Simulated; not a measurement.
The calculation used DFT PBE, scalar-relativistic, plane waves, PAW. All cells share a 420 eV cutoff and Γ-centred k meshes spaced at most about 0.3 Å⁻¹ (about 0.25 or finer for metals, 2π included). No spin polarisation.

These are static total energies at zero pressure.

Two relaxed structures of Sc2BSb3:

1.

```cif
data_structure
_symmetry_space_group_name_H-M 'P3m1'
_symmetry_Int_Tables_number 156
_cell_length_a 3.9172
_cell_length_b 3.9172
_cell_length_c 10.4043
_cell_angle_alpha 90.000
_cell_angle_beta 90.000
_cell_angle_gamma 120.000
_cell_volume 138.26
loop_
_atom_site_label
_atom_site_type_symbol
_atom_site_symmetry_multiplicity
_atom_site_Wyckoff_symbol
_atom_site_fract_x
_atom_site_fract_y
_atom_site_fract_z
_atom_site_occupancy
Sc1 Sc 1 b 0.33333 0.66667 0.83294 1
Sc2 Sc 1 c 0.66667 0.33333 0.17425 1
B1 B 1 b 0.33333 0.66667 0.57107 1
Sb1 Sb 1 b 0.33333 0.66667 0.35449 1
Sb2 Sb 1 c 0.66667 0.33333 0.64293 1
Sb3 Sb 1 a 0.00000 0.00000 0.00432 1
```

2.

```cif
data_structure
_symmetry_space_group_name_H-M 'Cmc2_1'
_symmetry_Int_Tables_number 36
_cell_length_a 15.5007
_cell_length_b 6.0218
_cell_length_c 5.9502
_cell_angle_alpha 90.000
_cell_angle_beta 90.000
_cell_angle_gamma 90.000
_cell_volume 555.40
loop_
_atom_site_label
_atom_site_type_symbol
_atom_site_symmetry_multiplicity
_atom_site_Wyckoff_symbol
_atom_site_fract_x
_atom_site_fract_y
_atom_site_fract_z
_atom_site_occupancy
Sc1 Sc 8 b 0.68445 0.74888 0.92368 1
B1 B 4 a 0.00000 0.85333 0.05041 1
Sb1 Sb 8 b 0.86700 0.73595 0.91846 1
Sb2 Sb 4 a 0.00000 0.21628 0.93231 1
```

**Question.** Which would you expect to be lower, and how large is the difference?

**Answer.** Cell 1 is lower, by 62 meV/atom. Cell 1 has space group P3m1 (No. 156), 23.0 Å³/atom and no gap on its mesh; cell 2 has Sc and B ordered on rock salt sites, space group Cmc2_1 (No. 36), 23.1 Å³/atom and no gap. In cell 1, Sc on its first site is surrounded by 1 B at 2.72 Å and 6 Sb at 2.88–3.00 Å; B has 4 Sb at 2.25–2.38 Å and 1 Sc at 2.72 Å; Sb on its first site is surrounded by 1 B at 2.25 Å and 3 Sc at 2.94 Å; 3 more sites not described. In cell 2, Sc is surrounded by 2 Sb at 2.83–2.87 Å and 4 Sb at 3.04–3.19 Å; B has 4 Sb at 2.30–2.32 Å; around Sb on a site of symmetry 1 lie 1 B at 2.32 Å, 1 Sc at 2.83 Å and 4 Sc at 3.04–3.19 Å; 1 more site not described. Both come from invented guesses.

Spin–orbit coupling, which can matter for Sb, is left out. Cells relaxed within their symmetry can be saddle points.
